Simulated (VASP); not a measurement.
Base run

VASP input. INCAR
```
PREC = Accurate
GGA = PE
LASPH = .TRUE.
LREAL = .FALSE.
ADDGRID = .TRUE.
GGA_COMPAT = .FALSE.
ISYM = 0
ISMEAR = -1
SIGMA = 0.15
EDIFF = 1E-8
NELM = 150
NELMIN = 6
ALGO = Normal
ISIF = 2
IBRION = -1
NSW = 0
LMAXMIX = 6
ISTART = 0
ICHARG = 2
NBANDS = 93
```

KPOINTS
```
mesh
0
Gamma
3 3 1
0 0 0
```

POSCAR
```
CeGa2Pd2
1.0
     4.425214    0.001591   -0.061728
     0.001591    4.327129   -0.011243
    -0.141090   -0.025698    9.977493
Ce Ga Pd
2 4 4
Direct
  0.842010 0.814017 0.309830
  0.347925 0.317783 0.814404
  0.853112 0.338241 0.554848
  0.349719 0.809593 0.565137
  0.843950 0.824025 0.938647
  0.341391 0.325447 0.184597
  0.855369 0.315554 0.063021
  0.335912 0.812445 0.072242
  0.838530 0.806278 0.685111
  0.357961 0.310831 0.432029
```

Potentials (PBE.64), in the order of POSCAR: Ce Ga_d Pd

The cutoff used is 283 eV.

VASP prints the stress at a fixed plane-wave basis, so it holds the Pulay stress of this cutoff.

It gives a pressure of 2.40 GPa and an rms force of 0.783 eV/Å.

(1) What changes with PREC, LASPH, GGA_COMPAT and ADDGRID left at their defaults?

Answers

(1) The pressure goes up by 0.05 GPa, the forces move by 7.5 meV/Å (rms), and the free energy changes by -0.20 meV/atom.

The k-mesh is coarse, so these values belong to this mesh and can lie far from the converged ones. The open f shell is treated without spin here, so this is a model state and not the ground state. At or near VASP's default cutoff a basis error can pull the printed pressure down, by about 1 GPa or less for soft potentials and by 10 GPa or more for hard ones such as O, N and F, so even its sign can be wrong.
